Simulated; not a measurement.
A single layer of EuF₂ after relaxation:

```xyz
3
Lattice="3.9132 0.0000 0.0000 -1.9566 3.3890 0.0000 0.0000 0.0000 32.0000" Properties=species:S:1:pos:R:3 pbc="T T F"
Eu    0.0000    0.0000   16.0000
F     0.0000    2.2593   16.9903
F     1.9566    1.1297   15.0097
```

Method: DFT PBE+U+D3(BJ), scalar-relativistic, plane waves, PAW. Settings: cutoff 420 eV, Γ-centred mesh 9×9×1 on the computed 3-atom cell, Gaussian smearing of 0.02 eV; U_eff Eu 6.00 eV on the f shells (Löwdin-orthogonalised atomic orbitals); collinear spin with starting moments 7.4 0.0 0.0 μB. The sheet is isolated along c (Coulomb cut-off).

| Property | Result |
| --- | --- |
| Band gap on the sampled k points | 2.67 eV |
| Least direct gap | 2.67 eV (the gap is direct) |
| Ionisation potential from the Kohn-Sham band edge | 4.70 eV |
| Electron affinity from the Kohn-Sham band edge | 2.03 eV |
| Moment | 7.00 μB per cell |
| Bader charges (e) | Eu1 1.66, F2 -0.83, F3 -0.83 |

The state reached may not be the lowest one. Spin-orbit coupling is left out, which matters for the bands of heavy elements. The sheet is a generated trial structure of the 1T type, which may not exist.

Time and hardware: the PBE+U+D3(BJ) single point behind this (3 atoms in its input) needed 27 s (wall time) on 4 threads of Arm Neoverse V2, with a peak memory of 1.1 GiB. Launch command: `dft run input.yaml --threads 4 --pin off --max-ram 10240MiB --backend cpu --events-out ev --progress --plain --runs-dir out`. The host was shared with other jobs. The program was a development build.
